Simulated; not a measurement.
**Bi started on an O site in cubic perovskite SrTiO3, 40 atoms, charge −1**

All numbers come from an electronic-structure code (PAW, plane waves, no spin–orbit coupling) at the single k point (¼, ¼, ¼) without its symmetry partners. The atoms were relaxed with PBEsol in a fixed cell; other functionals are single points on those atoms unless said otherwise. The valence top and gap of the host come from its small cell on a dense mesh, with the band extrema sought between the mesh points, lined up by the mean potential, PBEsol gap 1.85 eV, HSE06 (atoms relaxed with HSE06) gap 3.37 eV. The charge correction uses an assumed dielectric constant of 300.

Relaxed structure:

```cif
data_structure
_symmetry_space_group_name_H-M 'P 1'
_symmetry_Int_Tables_number 1
_cell_length_a 7.7828
_cell_length_b 7.7828
_cell_length_c 7.7828
_cell_angle_alpha 90.000
_cell_angle_beta 90.000
_cell_angle_gamma 90.000
_cell_volume 471.42
loop_
_atom_site_label
_atom_site_type_symbol
_atom_site_fract_x
_atom_site_fract_y
_atom_site_fract_z
_atom_site_occupancy
Sr1 Sr 0.99664 0.99237 0.00448 1
Sr2 Sr 0.96998 0.97790 0.49799 1
Sr3 Sr 0.99360 0.51530 0.99625 1
Sr4 Sr 0.01120 0.50420 0.49641 1
Sr5 Sr 0.51885 0.99486 0.00053 1
Sr6 Sr 0.54609 0.95915 0.50205 1
Sr7 Sr 0.51404 0.52410 0.99785 1
Sr8 Sr 0.51027 0.51088 0.50586 1
Ti1 Ti 0.26279 0.27646 0.20320 1
Ti2 Ti 0.26608 0.27239 0.79689 1
Ti3 Ti 0.25733 0.76578 0.24529 1
Ti4 Ti 0.25485 0.76575 0.75824 1
Ti5 Ti 0.75580 0.24631 0.25114 1
Ti6 Ti 0.75750 0.24804 0.75511 1
Ti7 Ti 0.75759 0.74053 0.24776 1
Ti8 Ti 0.75698 0.74200 0.75276 1
O1 O 0.14776 0.25616 0.99899 1
O2 O 0.25962 0.72445 0.00040 1
O3 O 0.24803 0.76941 0.49889 1
O4 O 0.78144 0.23067 0.99934 1
O5 O 0.70212 0.24979 0.49938 1
O6 O 0.74963 0.75426 0.00023 1
O7 O 0.76172 0.72933 0.49996 1
O8 O 0.98568 0.24304 0.27791 1
O9 O 0.98485 0.27833 0.72015 1
O10 O 0.00025 0.76182 0.24559 1
O11 O 0.00163 0.74248 0.75360 1
O12 O 0.49889 0.27099 0.18258 1
O13 O 0.50076 0.25482 0.81546 1
O14 O 0.50534 0.73703 0.25777 1
O15 O 0.50540 0.75770 0.74545 1
O16 O 0.26335 0.99456 0.19785 1
O17 O 0.24670 0.99543 0.80467 1
O18 O 0.23328 0.50588 0.24327 1
O19 O 0.26385 0.50588 0.75413 1
O20 O 0.73845 0.99362 0.25749 1
O21 O 0.75732 0.99492 0.74051 1
O22 O 0.75997 0.49947 0.24012 1
O23 O 0.73665 0.50201 0.76037 1
Bi1 Bi 0.27162 0.19012 0.49961 1
```

Chemical potentials μ are those of reference phases of the elements at zero temperature by the same functional (the usual solids, diamond for C, grey Sn, and the molecules H2, N2, O2, F2, Cl2, Br2 and S8).

```csv
functional,E(defect) − E(host) − Σ nμ + q·E_VBM (eV),monopole (eV),alignment (eV),formation energy at E_F = VBM (eV),moment (μB),"wall time, shared host"
PBEsol,15.98,0.01,0.26,16.25,0 (no spin),11 s on NVIDIA GB300 (relaxation)
```

(1) Estimate the formation energy and moment that HSE06 (atoms relaxed with HSE06) gives on these atoms.

(2) How does the monopole term follow by hand for this cubic cell?

HSE06 (atoms relaxed with HSE06) one-electron levels near the gap (the ten most localised at most), from the host's valence top, not corrected for the charge's images:

```csv
level (eV),spin,filling,atoms sharing it,element of the atom with most weight
-0.08,both,2.00,16.9,spread
-0.02,both,2.00,16.4,spread
0.11,both,2.00,8.9,O
0.17,both,2.00,16.2,spread
0.20,both,2.00,16.5,spread
0.38,both,2.00,19.0,spread
0.52,both,2.00,10.6,O
0.58,both,2.00,11.0,O
2.80,both,2.00,6.0,Bi
3.50,both,2.00,4.8,Bi
```

The charge may sit partly in a band of the host, at the cell's one k point and not at the band edge; then the formation energy is too high and the charge correction doesn't apply as it stands.

The runs had no spin polarisation though PBEsol leaves holes or close levels at the Fermi level; a state of higher spin may be lower.

All elements are taken at their own reference at once; growth conditions shift these energies, within the limits that competing phases set.

The ideal cubic host may itself distort, and that gain is in these energies.

One k point and a cell of this size can leave errors of several tenths of an eV in such numbers.

Answers

(1) 18.46 eV at E_F = VBM (18.18 eV before the monopole term 0.01 eV and the alignment 0.27 eV), moment 0 (no spin).

(2) q²·α·e²/(4πε₀)/(2εL) with the Madelung constant α = 2.837 and e²/4πε₀ = 14.40 eV·Å: 1 × 2.837 × 14.40 / (2 × 300 × 7.783) = 0.01 eV.
